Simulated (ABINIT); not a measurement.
## TiTe: single point with PBE

Crystal: TiTe.

```
Ti Te
1.0
     3.63109    0.00000    0.00000
     0.00000    3.63109    0.00000
     0.00000    0.00000    3.63109
Ti Te
1 1
Direct
  0.00000 0.00000 0.00000
  0.50000 0.50000 0.50000
```

The cell comes from a database or a generator and needn't be the stable form of this composition.

```yaml
Program: ABINIT 10.8.3 (patched build)
Task: single point
Functional: PBE
Potentials_or_basis: JTH PAW PBE v2.0
Cutoff: 408 eV
k_mesh: 7 × 7 × 7
Occupations: fermi-dirac, width 0.05 eV
Spin: no spin polarisation
Fine-grid_cutoff: 816.342 eV
```

```
Pressure                                              : -10.6 GPa
Band gap on the k mesh                                : none (metal or under the smearing width)
Valence electrons inside the program's atomic spheres : Ti 9.96; Te 3.12
```

Levels at points of the mesh, in eV from the Fermi level:
```tsv
k point	band 7	band 8	band 9	band 10	band 11	band 12
(0.00, 0.00, 0.00)	-1.11	-1.09	-1.09	-1.09	0.85	0.85
```

It took 8.3 s on 1 thread of Arm Neoverse V1, with other jobs on the host, peak memory 0.09 GiB.

The run has no spin-orbit coupling, so splittings on Te are missing.
